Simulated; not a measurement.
# HfH$_{2}$: Boltzmann equation against the high-temperature formula, calculated with an electronic-structure code

Space group I4/mmm (No. 139), 3 atoms in the cell of the first input below: a = 3.275 Å, b = 3.275 Å, c = 3.275 Å, α = 115.52°, β = 115.52°, γ = 97.96°.

The cell was built from a prototype of a structure type listed for this compound, relaxed without spin–orbit coupling to zero pressure (pressure 0.0 GPa with this functional, without spin–orbit coupling). Functional: PBE.

Input:

```yaml
crystal:
  lattice:
    - [-1.7472099213, 1.7472099213, 2.1495388109]
    - [1.7472099213, -1.7472099213, 2.1495388109]
    - [1.7472099213, 1.7472099213, -2.1495388109]
  atoms:
    - { symbol: Hf, position: [0.0, 0.0, 0.0] }
    - { symbol: H, position: [0.75, 0.25, 0.5] }
    - { symbol: H, position: [0.25, 0.75, 0.5] }
basis:
  ecutwfc: 420
  ecutrho_ratio: 4
kpoints:
  mp_grid: { grid: [14, 14, 14] }
hamiltonian:
  xc: pbe
scf:
  occupations: { method: methfessel_paxton, width: 0.2 }
output: {}
phonons:
  supercell: [2, 2, 2]
  qpath:
    path:
      - [[0.0, 0.0, 0.0], [0.0, 0.0, 0.5], [0.25, 0.25, 0.25], [0.0, 0.5, 0.0], [0.0, 0.0, 0.0], [0.5, 0.5, -0.5], [0.41517321, 0.58482679, -0.41517321]]
      - [[-0.41517321, 0.41517321, 0.41517321], [0.0, 0.0, 0.0]]
      - [[0.0, 0.0, 0.5], [-0.33034641, 0.33034641, 0.5]]
      - [[0.5, 0.5, -0.33034641], [0.5, 0.5, -0.5]]
    npoints: 6
  electrical_resistivity: { mesh: [28, 28, 28], temperatures: [50, 100, 200, 300, 500] }
  superconductivity: { mesh: [28, 28, 28], eliashberg_equations: false }
```

```bash
dft run input.yaml --threads 8 --pin off --max-ram 15360MiB --backend cpu --events-out ev --progress --plain --runs-dir out
```

Time: 4.3 min on 8 threads of Arm Neoverse V2, on a shared host, peak memory 3.7 GiB.

λ_tr,xx from the finest mesh down: 0.187, 0.181, 0.177. The next coarser mesh moves the resistivity at 300 K by 9 % along the axis that moves most.

The run gives λ_tr,xx = 0.187 and a Drude plasma energy ħω_p,xx = 3.86 eV.

**Question.** Estimate the resistivity along x at 300 K from the high-temperature formula.

**Answer.** ħ/τ = 2π λ_tr k_B T = 0.0304 eV and ρ = 1/(ε0 ω_p² τ) = 15.17 μΩ cm. The Boltzmann solution gives 11.05 μΩ cm, so the estimate is 37 % high.

| T (K) | ρ_xx (μΩ cm) | ρ_zz (μΩ cm) | formula, xx | R_H, field along x (10⁻¹¹ m³/C) | R_H, field along z (10⁻¹¹ m³/C) |
| --- | --- | --- | --- | --- | --- |
| 50 | 0.70 | 0.63 | 2.53 | -68.9 | -132 |
| 100 | 2.81 | 2.67 | 5.06 | -61.4 | -130 |
| 200 | 6.87 | 6.58 | 10.11 | -59.4 | -129 |
| 300 | 11.05 | 10.56 | 15.17 | -62.2 | -122 |
| 500 | 20.65 | 19.63 | 25.28 | -67.3 | -113 |

R_H depends on the direction of the field. At 300 K the next coarser mesh moves R_H by up to 3 %.

At 50 K the solution is 0.28 times the linear formula, and at 500 K 0.82 times. The formula is meant for temperatures above the phonon energies and for bands that vary little within k_B T.

Caveats: a hydride may lose hydrogen on heating, and its hydrogen modes lie above these temperatures; no spin-orbit coupling, which matters for these elements; not converged in the fine mesh; small supercell, couplings not converged in it.
